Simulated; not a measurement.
## Mg/GaN/Zr: conductance against the thickness of the layer

How fast does the current through Mg/GaN/Zr fall with each added layer? The lower electrode is Mg hcp(0001), the upper one Zr hcp(0001); the barrier is GaN wurtzite(0001) (whole bilayers). In the first transport cell, after relaxation, the nearest pair of electrode and barrier is Mg–N at 2.42 Å, at a slant, at the lower face and Zr–Ga at 3.00 Å, at a slant, at the upper one. All share a net of side 3.205 Å, which strains the lower electrode by +0.5 %, the upper one by -0.8 % and the barrier by -0.5 %, against typed lattice constants near PBE's. The first steps treat the bulk electrodes alone.

Calculated with an electronic-structure code; PBE DFT, plane waves, PAW files, in the first sound run; inputs show where later runs differ.

Report form: the programs' logs are mostly left out.

### 1. Starting point

Symmetry: P6_3/mmc, No. 194, hexagonal system. The conventional cell has a = 3.205 Å, b = 3.205 Å, c = 5.173 Å, α = 90.00°, β = 90.00°, γ = 120.00°. Nearest to Mg lie 12 Mg at 3.18 to 3.21 Å.

As a file:

```cif
data_structure
_symmetry_space_group_name_H-M 'P 1'
_symmetry_Int_Tables_number 1
_cell_length_a 3.2050
_cell_length_b 3.2050
_cell_length_c 5.1729
_cell_angle_alpha 90.000
_cell_angle_beta 90.000
_cell_angle_gamma 120.000
_cell_volume 46.02
loop_
_atom_site_label
_atom_site_type_symbol
_atom_site_fract_x
_atom_site_fract_y
_atom_site_fract_z
_atom_site_occupancy
Mg1 Mg 0.00000 0.00000 0.00000 1
Mg2 Mg 0.33333 0.66667 0.50000 1
```

### 2. Layer spacing of the electrode, electrode Mg hcp(0001)

The electrode is held to the junction's net and relaxed along the normal; its spacing is used for the ideal lead layers.

Input file input.yaml:

```yaml
crystal:
  lattice:
    - [3.205, 0.0, 0.0]
    - [-1.6025, 2.7756114191, 0.0]
    - [0.0, 0.0, 5.1729169279]
  atoms:
    - { symbol: Mg, position: [0.0, 0.0, 0.0] }
    - { symbol: Mg, position: [0.3333333333, 0.6666666667, 0.5] }
kpoints:
  mp_grid: { grid: [12, 12, 6] }
scf:
  occupations: { method: fermi_dirac, width: 0.1 }
  max_iter: 150
hamiltonian:
  xc: pbe
relax:
  f_tol: 0.01
  max_steps: 40
  cell: { fix: [a, b, angles] }
```

Run with:

```sh
$ dft run input.yaml --threads 4 --pin off --max-ram 10240MiB --backend cpu --events-out ev --progress --plain --runs-dir out
```

Run time: 3.6 s. Hardware: 4 threads of Arm Neoverse N1, shared host; peak memory 0.33 GiB; 11 s of CPU time.

The steps of the relaxation:

```csv
step,energy less that of the first step (eV),largest force component (eV/Å),pressure (GPa),volume (Å³)
1,0.0000,0.0000,-0.06,46.02
2,-0.0001,0.0000,0.00,45.93
3,-0.0001,0.0000,0.03,45.90
4*,-0.0001,0.0000,0.03,45.90
```

Relaxation steps marked * repeat the geometry before them on a plane-wave basis chosen anew for their cell, so energy and pressure can jump there.

Forces are held to the 24 operations that the run works with; a distortion that breaks them can't arise in this run.

```csv
"conventional cell, symmetrised",before,after,change
a (Å),3.205,3.205,-0.0 %
b (Å),3.205,3.205,-0.0 %
c (Å),5.173,5.160,-0.3 %
volume (Å³/atom),23.01,22.95,-0.3 %
```

The relaxed structure:

```
Mg
1.0
     3.20500    0.00000    0.00000
    -1.60250    2.77561    0.00000
     0.00000    0.00000    5.15981
Mg
2
Cartesian
  0.0000 0.0000 0.0000
  0.0000 1.8504 2.5799
```

This step gave:

| Property | Result |
| --- | --- |
| free energy | -3847.6227 eV |
| Fermi energy | 5.624 eV |
| pressure | 0.02887 GPa |

### 3. Layer spacing of the electrode, electrode Zr hcp(0001)

System of this step: Zr. Symmetry: P6_3/mmc, No. 194, hexagonal system. Conventional cell: a = 3.205 Å, b = 3.205 Å, c = 5.198 Å, α = 90.00°, β = 90.00°, γ = 120.00°. Zr has 12 Zr at 3.19 to 3.21 Å nearest.

input.yaml, the sections that differ from step 2:

```yaml
crystal:
  lattice:
    - [3.205, 0.0, 0.0]
    - [-1.6025, 2.7756114191, 0.0]
    - [0.0, 0.0, 5.1980108359]
  atoms:
    - { symbol: Zr, position: [0.0, 0.0, 0.0] }
    - { symbol: Zr, position: [0.3333333333, 0.6666666667, 0.5] }
# kpoints, scf, hamiltonian, relax: as in step 2
```

The job ended after 4.4 s (4 threads; peak memory 0.38 GiB; 16 s of CPU time).

Relaxation path:

```csv
step,energy less that of the first step (eV),largest force component (eV/Å),pressure (GPa),volume (Å³)
1,0.0000,0.0000,1.13,46.24
2,-0.0001,0.0000,0.73,46.42
3,-0.0001,0.0000,0.87,46.36
4*,-0.0002,0.0000,0.87,46.36
```

Relaxation steps marked * repeat the geometry before them on a plane-wave basis chosen anew for their cell, so energy and pressure can jump there.

The run keeps the 24 symmetry operations that it works with, so distortions that break them were not tested.

```csv
"conventional cell, symmetrised",before,after,change
a (Å),3.205,3.205,-0.0 %
b (Å),3.205,3.205,-0.0 %
c (Å),5.198,5.211,+0.3 %
volume (Å³/atom),23.12,23.18,+0.3 %
```

Final coordinates:

```xyz
2
Lattice="3.2050 0.0000 0.0000 -1.6025 2.7756 0.0000 0.0000 0.0000 5.2114" Properties=species:S:1:pos:R:3 pbc="T T T"
Zr    0.0000    0.0000    0.0000
Zr    0.0000    1.8504    2.6057
```

Numbers from this step:

```yaml
free_energy: -8367.7016 eV
fermi_energy: 14.04 eV
pressure: 0.8676 GPa
```

The cell grew by 0.3 % in volume.

### 4. Relaxing the interfaces

System of this step: Mg/GaN/Zr. The cell holds 16 atoms: 4 Mg, 4 N, 4 Ga and 4 Zr. Its edges and angles: a = 3.205 Å, b = 3.205 Å, c = 43.609 Å, α = 90.0°, β = 90.0°, γ = 120.0°. Vacuum lies along c.

Tunnelling depends exponentially on distance, so the interfaces are relaxed first. A short slab in vacuum serves: only the barrier and the layers next to it are taken over, and later cells can add or drop layers in the barrier's middle. The dipole correction removes the field that unlike faces would set up across the vacuum.

Input file input.yaml:

```yaml
crystal:
  lattice:
    - [3.205, 0.0, 0.0]
    - [-1.6025, 2.7756114191, 0.0]
    - [0.0, 0.0, 43.6088858716]
  atoms:
    - { symbol: Mg, position: [0.0, 0.0, 0.1834488509] }
    - { symbol: Mg, position: [0.33333333, 0.66666667, 0.242759205] }
    - { symbol: Mg, position: [0.0, 0.0, 0.3020695591] }
    - { symbol: Mg, position: [0.33333333, 0.66666667, 0.3613799132] }
    - { symbol: "N", position: [0.66666667, 0.33333333, 0.3873730244] }
    - { symbol: Ga, position: [0.0, 0.0, 0.4022007753] }
    - { symbol: "N", position: [0.0, 0.0, 0.4476484345] }
    - { symbol: Ga, position: [0.66666667, 0.33333333, 0.4624761854] }
    - { symbol: "N", position: [0.66666667, 0.33333333, 0.5079238446] }
    - { symbol: Ga, position: [0.0, 0.0, 0.5227515954] }
    - { symbol: "N", position: [0.0, 0.0, 0.5681992546] }
    - { symbol: Ga, position: [0.66666667, 0.33333333, 0.5830270055] }
    - { symbol: Zr, position: [0.0, 0.0, 0.6377569402] }
    - { symbol: Zr, position: [0.66666667, 0.33333333, 0.6973550098] }
    - { symbol: Zr, position: [0.0, 0.0, 0.7569530795] }
    - { symbol: Zr, position: [0.66666667, 0.33333333, 0.8165511491] }
kpoints:
  mp_grid: { grid: [8, 8, 1] }
scf:
  occupations: { method: fermi_dirac, width: 0.1 }
  max_iter: 150
hamiltonian:
  xc: pbe
efield:
  axis: 3
  dipole_correction: true
relax:
  f_tol: 0.04
  max_steps: 60
output:
  forces: true
```

It took 82 s on 4 threads; peak memory 1.2 GiB.

Relaxation path:

```csv
step,energy less that of the first step (eV),largest force component (eV/Å)
1,0.0000,3.6861
2,-0.7462,1.8500
3,-1.0452,0.3944
4,-1.0936,0.2210
5,-1.0981,0.0484
6,-1.0985,0.0140
```

Forces are held to the 6 operations that the run works with; a distortion that breaks them can't arise in this run.

The atoms that moved most (Å):

```csv
atom,dx,dy,dz,length
Mg4,0.000,0.000,-0.461,0.461
Mg3,0.000,0.000,-0.369,0.369
Mg2,0.000,0.000,-0.305,0.305
Mg1,0.000,0.000,-0.304,0.304
Zr15,0.000,0.000,0.218,0.218
Ga12,0.000,0.000,0.197,0.197
Zr13,0.000,0.000,0.178,0.178
Ga10,0.000,0.000,0.140,0.140
```

The relaxed structure:

```cif
data_structure
_symmetry_space_group_name_H-M 'P 1'
_symmetry_Int_Tables_number 1
_cell_length_a 3.2050
_cell_length_b 3.2050
_cell_length_c 43.6089
_cell_angle_alpha 90.000
_cell_angle_beta 90.000
_cell_angle_gamma 120.000
_cell_volume 387.94
loop_
_atom_site_label
_atom_site_type_symbol
_atom_site_fract_x
_atom_site_fract_y
_atom_site_fract_z
_atom_site_occupancy
Mg1 Mg 0.00000 0.00000 0.17648 1
Mg2 Mg 0.33333 0.66667 0.23576 1
Mg3 Mg 0.00000 0.00000 0.29360 1
Mg4 Mg 0.33333 0.66667 0.35080 1
N5 N 0.66667 0.33333 0.38667 1
Ga6 Ga 0.00000 0.00000 0.40517 1
N7 N 0.00000 0.00000 0.44958 1
Ga8 Ga 0.66667 0.33333 0.46551 1
N9 N 0.66667 0.33333 0.51000 1
Ga10 Ga 0.00000 0.00000 0.52597 1
N11 N 0.00000 0.00000 0.57042 1
Ga12 Ga 0.66667 0.33333 0.58755 1
Zr13 Zr 0.00000 0.00000 0.64183 1
Zr14 Zr 0.66667 0.33333 0.70035 1
Zr15 Zr 0.00000 0.00000 0.76195 1
Zr16 Zr 0.66667 0.33333 0.81823 1
```

This step gave:

```
free energy  : -41100.8008 eV
Fermi energy : 6.276 eV
```

The largest force component on a free atom ends at 0.014 eV/Å. At one or more of this run's solves the program warned of density in the dipole ramp over its bound, where dipole, forces and levels can be off.

### 5. Transmission over a wide range of energy

This step: PBE DFT, plane waves, PAW files; ballistic transmission by layer matching between semi-infinite leads.

System of this step: Mg/GaN/Zr. The cell holds 30 atoms: 11 Mg, 4 N, 4 Ga and 11 Zr. Its edges and angles: a = 3.205 Å, b = 3.205 Å, c = 78.408 Å, α = 90.0°, β = 90.0°, γ = 120.0°. Regions: left electrode, 11 atoms (11 Mg); barrier, 8 atoms (4 N and 4 Ga); right electrode, 11 atoms (11 Zr). Vacuum lies along c.

The relaxed core is set between ideal electrode layers (this cell holds 8 atomic planes between the electrodes; where that differs from the relaxed slab, whole periods were copied in or cut out without a new relaxation), which the solver continues as semi-infinite leads. A wide energy window on a coarse mesh (12×12) shows where the Fermi level lies against the barrier's bands; the projected density of states shows how far the metals' states reach in.

Input file input.yaml:

```yaml
crystal:
  lattice:
    - [3.205, 0.0, 0.0]
    - [-1.6025, 2.7756114191, 0.0]
    - [0.0, 0.0, 78.408205953]
  atoms:
    - { symbol: Mg, position: [0.33333333, 0.66666667, 0.0892763699] }
    - { symbol: Mg, position: [0.0, 0.0, 0.1221798535] }
    - { symbol: Mg, position: [0.33333333, 0.66666667, 0.1550833371] }
    - { symbol: Mg, position: [0.0, 0.0, 0.1879868207] }
    - { symbol: Mg, position: [0.33333333, 0.66666667, 0.2208903043] }
    - { symbol: Mg, position: [0.0, 0.0, 0.2537937879] }
    - { symbol: Mg, position: [0.33333333, 0.66666667, 0.2866972715] }
    - { symbol: Mg, position: [0.0, 0.0, 0.3196007551] }
    - { symbol: Mg, position: [0.33333333, 0.66666667, 0.3525042387] }
    - { symbol: Mg, position: [0.0, 0.0, 0.3854077223] }
    - { symbol: Mg, position: [0.33333333, 0.66666667, 0.417221359] }
    - { symbol: "N", position: [0.66666667, 0.33333333, 0.437168533] }
    - { symbol: Ga, position: [0.0, 0.0, 0.4474579113] }
    - { symbol: "N", position: [0.0, 0.0, 0.4721607553] }
    - { symbol: Ga, position: [0.66666667, 0.33333333, 0.4810222345] }
    - { symbol: "N", position: [0.66666667, 0.33333333, 0.5057631046] }
    - { symbol: Ga, position: [0.0, 0.0, 0.5146464401] }
    - { symbol: "N", position: [0.0, 0.0, 0.5393709416] }
    - { symbol: Ga, position: [0.66666667, 0.33333333, 0.5488967586] }
    - { symbol: Zr, position: [0.0, 0.0, 0.5790867626] }
    - { symbol: Zr, position: [0.66666667, 0.33333333, 0.6116317528] }
    - { symbol: Zr, position: [0.0, 0.0, 0.6448641836] }
    - { symbol: Zr, position: [0.66666667, 0.33333333, 0.6780966144] }
    - { symbol: Zr, position: [0.0, 0.0, 0.7113290452] }
    - { symbol: Zr, position: [0.66666667, 0.33333333, 0.744561476] }
    - { symbol: Zr, position: [0.0, 0.0, 0.7777939068] }
    - { symbol: Zr, position: [0.66666667, 0.33333333, 0.8110263376] }
    - { symbol: Zr, position: [0.0, 0.0, 0.8442587684] }
    - { symbol: Zr, position: [0.66666667, 0.33333333, 0.8774911993] }
    - { symbol: Zr, position: [0.0, 0.0, 0.9107236301] }
kpoints:
  mp_grid: { grid: [12, 12, 1] }
scf:
  occupations: { method: fermi_dirac, width: 0.1 }
  max_iter: 150
hamiltonian:
  xc: pbe
output:
  transmission:
    kmesh: [12, 12]
    e_range: [-2.5, 2.5]
    de: 0.1
    leads: [[4, 6], [24, 26]]
  dos: { projected: true, e_range: [-6, 5], de: 0.05 }
  write_potential: true
  write_density: true
  volumetric_format: npy
  elf: true
```

Wall time 7.8 min (4 threads); peak memory 4.3 GiB; 27 min of CPU time.

This step gave:

```
free energy                                         : -83854.3422 eV
Fermi energy                                        : 8.131 eV
level to which the leads are filled                 : 0 eV from the Fermi level
transmission at the Fermi level (a spin, zone mean) : 0.009887
channels of the lower lead                          : 0.7986
channels of the upper lead                          : 0.5972
potential step in the lower lead                    : 25.8 meV
potential step in the upper lead                    : 25 meV
```

One spin. Transmission, zone mean against energy, zero at the Fermi level:

```csv
energy (eV),"transmission, zone mean"
-2.50,0.0518
-2.30,0.00567
-2.00,0.00189
-1.80,0.00304
-1.50,0.00397
-1.30,0.00377
-1.10,0.00142
-0.80,7.6e-4
-0.60,0.00947
-0.40,0.00328
-0.10,0.00843
0.00,0.00989
0.10,0.0105
0.40,0.0126
0.60,0.0129
0.80,0.0168
1.10,0.0262
1.30,0.0194
1.50,0.0224
1.80,0.0343
2.00,0.0587
2.30,0.179
2.50,0.206
```

One spin. Table of open channels, zone mean by energy, zero at the Fermi level:

```csv
energy (eV),lower lead,upper lead
-2.50,0.840,1.06
-2.30,0.840,0.958
-2.00,0.965,0.785
-1.80,0.965,0.743
-1.50,1.04,0.743
-1.30,1,0.896
-1.10,1.01,0.993
-0.80,0.840,1.44
-0.60,0.799,1.35
-0.40,0.840,0.646
-0.10,0.965,0.646
0.00,0.799,0.597
0.10,0.924,1
0.40,0.812,1.10
0.60,1.23,1.68
0.80,1.35,1.33
1.10,1.23,1.18
1.30,1.27,1.01
1.50,1.23,1.45
1.80,1.30,1.12
2.00,1.34,1.03
2.30,1.59,1.16
2.50,1.55,1.13
```

Transmission over k1 and k2. At 0.0000 eV from the Fermi level.

Values, 12 rows by 12 columns:
```
0.000 0.000 0.000 0.000 0.000 0.000 0.000 0.000 0.001 0.000 0.000 0.001
0.000 0.000 0.000 0.000 0.000 0.000 0.000 0.000 0.000 0.000 0.000 0.000
0.000 0.000 0.000 0.000 0.000 0.000 0.000 0.000 0.000 0.000 0.000 0.000
0.000 0.000 0.000 0.000 0.008 0.029 0.008 0.000 0.000 0.000 0.000 0.001
0.000 0.000 0.000 0.000 0.029 0.172 0.172 0.029 0.000 0.000 0.000 0.000
0.000 0.000 0.000 0.000 0.008 0.172 0.159 0.172 0.008 0.000 0.000 0.000
0.000 0.000 0.000 0.000 0.000 0.029 0.172 0.172 0.029 0.000 0.000 0.000
0.000 0.001 0.000 0.000 0.000 0.000 0.008 0.029 0.008 0.000 0.000 0.000
0.000 0.000 0.000 0.000 0.000 0.000 0.000 0.000 0.000 0.000 0.000 0.000
0.000 0.000 0.000 0.000 0.000 0.000 0.000 0.000 0.000 0.000 0.000 0.000
0.000 0.001 0.000 0.000 0.001 0.000 0.000 0.000 0.000 0.000 0.000 0.000
0.000 0.000 0.000 0.000 0.000 0.000 0.000 0.000 0.000 0.000 0.000 0.000
```
Columns: k1 (b1) from -0.5 to 0.417; rows upwards: k2 (b2) from -0.5 to 0.417.

Open channels of the lower lead over k1 and k2. At 0.0000 eV from the Fermi level.

Values, 12 rows by 12 columns:
```
2.00 0.00 1.00 1.00 1.00 1.00 0.00 2.00 2.00 0.00 0.00 2.00
0.00 1.00 1.00 0.00 0.00 0.00 1.00 1.00 0.00 0.00 3.00 0.00
1.00 1.00 0.00 0.00 1.00 1.00 0.00 0.00 1.00 1.00 0.00 0.00
0.00 1.00 0.00 1.00 1.00 1.00 1.00 1.00 0.00 1.00 0.00 2.00
2.00 1.00 0.00 1.00 1.00 1.00 1.00 1.00 1.00 0.00 1.00 2.00
2.00 0.00 1.00 0.00 1.00 1.00 1.00 1.00 1.00 0.00 1.00 0.00
2.00 2.00 1.00 0.00 1.00 1.00 1.00 1.00 1.00 1.00 0.00 1.00
0.00 2.00 0.00 1.00 0.00 1.00 1.00 1.00 1.00 1.00 0.00 1.00
1.00 0.00 0.00 1.00 1.00 0.00 0.00 1.00 1.00 0.00 0.00 1.00
0.00 0.00 3.00 0.00 0.00 1.00 1.00 0.00 0.00 0.00 1.00 1.00
2.00 2.00 0.00 0.00 2.00 2.00 0.00 1.00 1.00 1.00 1.00 0.00
2.00 2.00 0.00 1.00 0.00 2.00 2.00 2.00 0.00 1.00 0.00 2.00
```
Columns: k1 (b1) from -0.5 to 0.417; rows upwards: k2 (b2) from -0.5 to 0.417.

Open channels of the upper lead over k1 and k2. At 0.0000 eV from the Fermi level.

Values, 12 rows by 12 columns:
```
0.00 0.00 0.00 0.00 0.00 0.00 0.00 0.00 2.00 2.00 2.00 2.00
0.00 0.00 0.00 0.00 0.00 0.00 0.00 0.00 0.00 2.00 0.00 2.00
2.00 0.00 0.00 0.00 0.00 0.00 0.00 0.00 0.00 2.00 2.00 2.00
0.00 0.00 0.00 0.00 2.00 2.00 2.00 0.00 0.00 0.00 0.00 2.00
0.00 0.00 0.00 0.00 2.00 2.00 2.00 2.00 0.00 0.00 0.00 0.00
0.00 0.00 0.00 0.00 2.00 2.00 2.00 2.00 2.00 0.00 0.00 0.00
0.00 0.00 0.00 0.00 0.00 2.00 2.00 2.00 2.00 0.00 0.00 0.00
0.00 2.00 0.00 0.00 0.00 0.00 2.00 2.00 2.00 0.00 0.00 0.00
2.00 2.00 2.00 2.00 0.00 0.00 0.00 0.00 0.00 0.00 0.00 0.00
0.00 2.00 0.00 2.00 0.00 0.00 0.00 0.00 0.00 0.00 0.00 0.00
0.00 2.00 2.00 2.00 2.00 0.00 0.00 0.00 0.00 0.00 0.00 0.00
0.00 0.00 0.00 2.00 0.00 0.00 0.00 0.00 0.00 2.00 0.00 0.00
```
Columns: k1 (b1) from -0.5 to 0.417; rows upwards: k2 (b2) from -0.5 to 0.417.

Projected DOS an atom over height of the atomic layer and energy from the Fermi level. Layers: Mg Mg Mg Mg Mg Mg Mg Mg Mg Mg Mg N Ga N Ga N Ga N Ga Zr Zr Zr Zr Zr Zr Zr Zr Zr Zr Zr; projections on atoms miss part of the total, and the computed bands can run out at the top of the range; a column is the mean of 2 neighbouring layers, the last of those left over.

Ten even steps from '_' (0.00 states/eV) to '@' (1.85 states/eV), each cell a mean:
```
____________..____==**++++++**
__________________--##%%%%%%**
__________________==%%@@@@@@%%
__________________==%%%%%%%%@@
__________________--##@@@@@@@@
__________________::========%%
__________________==**++++++**
..________________==%%%%%%%%%%
..________________--********##
..........______..++**++++++==
..........______::--********##
..........____..::==**####****
..............::--::**++++++++
..........::::::::..--======::
..........::--==--......::....
..........----==--............
..........++==--::..__________
..........--::::::____________
..........::::::::____________
__........::::::..____________
__________......______________
__________::--::..____________
```
Columns: height of the atomic layer (Å) from 8.29 to 70.1 (not evenly spaced); rows upwards: energy from the Fermi level (eV) from -6 to 1.95.

Electrostatic potential energy in the ca plane at fractional y = 0.000, with atoms of Mg and Ga and N and Zr within 0.2 Å of it. With pseudopotentials it is smooth inside the atoms' cores, unlike the true potential.

Values in eV, 5 rows by 16 columns, each cell a mean:
```
  9   9   7 -25  -9   9   8   3 -15  -5 -24   3   8 -11  -9 -15
  7   5   9   4   6   7   4   7   1   6   6   4   9   4   5   9
  6   3   9   8   9   6   2   7   7   9   6  -1   8   8   9   9
  8   7   8  -2   4   8   6   6  -5   3   3   5   9  -1   0   6
 10  10   6 -33 -14   9   8   2 -15  -7 -35   1   7 -12 -11 -23
```
Columns run along c (16.0 Å, from fractional 0.34 to 0.54 of the cell; values clipped at the 3rd and 97th percentile), rows up along a (3.2 Å). Atoms in or near the plane, at fractional coordinates: Mg at (0.39, 0.00), Ga at (0.45, 0.00), N at (0.47, 0.00), Ga at (0.51, 0.00), N at (0.54, 0.00).

Valence density in the ca plane at fractional y = 0.000, with atoms of Mg and Ga and N and Zr within 0.2 Å of it. It is the smooth field of the valence electrons, not physical close to the nuclei.

Ten steps, logarithmic in the rise over the least value, from '0' (0 e/Å³) to '9' (37 e/Å³), each cell a mean:
```
00000000268510000000014873234431000026852234
00000000012100000000012321112321000012321123
00000000000000000000011100001110000011100001
00000000000000000000111000000011000111000000
00000000000000000000111000000011000111000000
00000000000000000000011110011111000011110011
00000000145300000000013552123431000024531134
00000000279620000000016984234542000038962245
```
Columns run along c (16.0 Å, from fractional 0.34 to 0.54 of the cell), rows up along a (3.2 Å). Atoms in or near the plane, at fractional coordinates: Mg at (0.39, 0.00), Ga at (0.45, 0.00), N at (0.47, 0.00), Ga at (0.51, 0.00), N at (0.54, 0.00).

ELF in the ca plane at fractional y = 0.000, with atoms of Mg and Ga and N and Zr within 0.2 Å of it. It is the smooth field of the valence electrons, not physical close to the nuclei.

Values, 5 rows by 16 columns, each cell a mean:
```
0.66 0.68 0.14 0.18 0.10 0.56 0.67 0.30 0.39 0.67 0.37 0.53 0.46 0.36 0.66 0.43
0.38 0.39 0.18 0.43 0.25 0.28 0.45 0.27 0.27 0.32 0.25 0.22 0.20 0.25 0.32 0.24
0.13 0.20 0.24 0.59 0.33 0.09 0.19 0.29 0.41 0.22 0.34 0.28 0.27 0.34 0.22 0.34
0.53 0.53 0.15 0.33 0.21 0.40 0.62 0.27 0.25 0.49 0.25 0.25 0.22 0.24 0.49 0.25
0.62 0.61 0.14 0.16 0.09 0.58 0.54 0.31 0.45 0.55 0.42 0.65 0.56 0.42 0.55 0.49
```
Columns run along c (16.0 Å, from fractional 0.46 to 0.67 of the cell), rows up along a (3.2 Å). Atoms in or near the plane, at fractional coordinates: N at (0.47, 0.00), Ga at (0.51, 0.00), N at (0.54, 0.00), Zr at (0.58, 0.00), Zr at (0.64, 0.00).

At the Fermi level the transmission is 0.0099, as a zone mean for one spin on this coarse mesh. At the Fermi level the layers of this cell's barrier hold from 0.0076 to 0.072 states an eV and atom. In the worse lead the potential repeats within 25.8 meV, which the program flags as too much for a lead, so G carries that doubt.

(Continued in part 2 of 3.)

[Logs are printed without paths, hosts, clocks, repeated set-up lines and the standing remarks that a program may print on its own settings, such as how far it seeks lower states.]

[Hosts, paths, dates, database ids (printed as entryN), source tags and the programs' standing remarks are cut or masked in the printed files.]
